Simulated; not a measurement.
A crystal relaxed with r2SCAN in a PAW code has space group Pmm2 (No. 25) and a = 3.677 Å, b = 7.443 Å, c = 5.305 Å.

```json
{"atom": "B", "site": "1a", "x": "0.0000", "y": "0.0000", "z": "0.9897"}
{"atom": "Xx", "site": "1c", "x": "0.5000", "y": "0.0000", "z": "0.1956"}
{"atom": "Al", "site": "2h", "x": "0.5000", "y": "0.2314", "z": "0.4983"}
{"atom": "Xx", "site": "2g", "x": "0.0000", "y": "0.2211", "z": "0.7719"}
{"atom": "Al", "site": "1b", "x": "0.0000", "y": "0.5000", "z": "0.0021"}
{"atom": "Xx", "site": "1d", "x": "0.5000", "y": "0.5000", "z": "0.2720"}
```

With r2SCAN the gap is 1.29 eV and direct, at Γ. HSE06 gives an indirect gap of 1.70 eV, from Γ to X; the least direct gap is 1.71 eV at Γ. Least and direct gap differ so little that the kind isn't settled. The lowest empty level at Γ lies only 12 meV higher, so the place of the conduction bottom isn't settled. Meshes: r2SCAN 8×4×6, HSE06 4×2×4. r2SCAN's ε∞ is 8.2 along all three axes, to this precision.

**Question.** Which element is Xx?
A. N
B. Bi
C. As
D. P

**Answer.** D. Xx is P: an ordered 8-atom cell of Al3BP4 on the zincblende lattice (Pmm2). Around B lie 4 P at 2.01–2.14 Å; around P lie 2 B at 2.14 Å and 2 Al at 2.35 Å; around Al lie 4 P at 2.33–2.35 Å; around P lie 1 B at 2.01 Å and 3 Al at 2.34–2.41 Å; around Al lie 4 P at 2.33–2.41 Å; around P lie 4 Al at 2.33 Å.

These are computed values for a spin-unpolarised cell that may be hypothetical; none is a measurement.

The meshes of the hybrids are coarse, so their gaps aren't converged to the digits shown.

Run times: 7 timed runs behind this (inputs of 8 atoms) took 13 s to 2.3 min of wall time each (median 40 s), on 4 threads of Arm Neoverse V1. Of these: r2SCAN single point, 18 s; r2SCAN relaxation, 40 s; HSE06 single point, 61 s. Launch command: `dft run input.yaml --threads 4 --pin off --max-ram 6451MiB --backend cpu --events-out ev --progress --plain --runs-dir out`. The times give a sense of scale, and aren't a controlled comparison. The hosts were shared with other jobs. The program was a development build.
